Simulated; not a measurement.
Below is a relaxed structure of Ta2O5. The cell was found from a structure generator's guess, not taken from experiment.

These are results of DFT PBE, scalar-relativistic, plane waves, PAW, not measurements. Cutoff 420 eV, Γ-centred mesh, Gaussian smearing, no spin polarisation.

```cif
data_structure
_symmetry_space_group_name_H-M 'P 1'
_symmetry_Int_Tables_number 1
_cell_length_a 6.6194
_cell_length_b 6.6194
_cell_length_c 3.9013
_cell_angle_alpha 90.000
_cell_angle_beta 90.000
_cell_angle_gamma 120.000
_cell_volume 148.04
loop_
_atom_site_label
_atom_site_type_symbol
_atom_site_fract_x
_atom_site_fract_y
_atom_site_fract_z
_atom_site_occupancy
Ta1 Ta 0.33333 0.66667 0.50000 1
Ta2 Ta 0.66667 0.33333 0.50000 1
O1 O 0.33333 0.66667 0.00000 1
O2 O 0.00000 0.50000 0.50000 1
O3 O 0.50000 0.50000 0.50000 1
O4 O 0.50000 0.00000 0.50000 1
O5 O 0.66667 0.33333 0.00000 1
```

The zero of energy is the elements' standard structures at the same level (O₂ as a molecule); no fitted shifts are applied.

Question: What space group does it have?

Answer: P6/mmm (No. 191). Conventional cell: a = 6.619 Å, c = 3.901 Å. Ta is surrounded by 5 O at 1.91–1.95 Å; O on a site of symmetry -6m2 is surrounded by 2 Ta at 1.95 Å; around O on a site of symmetry mmm lie 2 Ta at 1.91 Å.

Question: What is its formation energy per atom?

Answer: −2.770 eV/atom. It lies below the elements, which doesn't yet make it stable against other compounds or structures.

Question: Is it a metal?

Answer: No, the gap on the 6×6×8 mesh is 2.49 eV.

Question: From what recipe could a structure generator have reached it?

Answer: One such recipe: 5-connected net, bridging atoms on its edges (P6/mmm, No. 191). Other recipes can lead to the same cell.

The last run used a 6×6×8 mesh (in the run's order of axes) for its 7-atom cell and Gaussian smearing of 0.02 eV. These runs have no spin–orbit coupling, which can matter for Ta. Kohn–Sham gaps at this level usually fall short of measured ones. A later test with randomly moved atoms led to a structure 6 meV/atom lower, so this end is a saddle point or a shallow minimum.

Wall time of the runs with 7 atoms in the input, where recorded: PBE single point, 3.6 s; PBE cell relaxation (2 runs), 21 to 24 s each. They ran on one thread of AMD EPYC 7R43 (Zen 3). Launch command: `dft run input.yaml --threads 1 --pin off --max-ram 2560MiB --backend cpu --events-out ev --progress --plain --runs-dir out`. The times give a sense of scale, and aren't a controlled comparison. The hosts were shared, and the program was a development build.
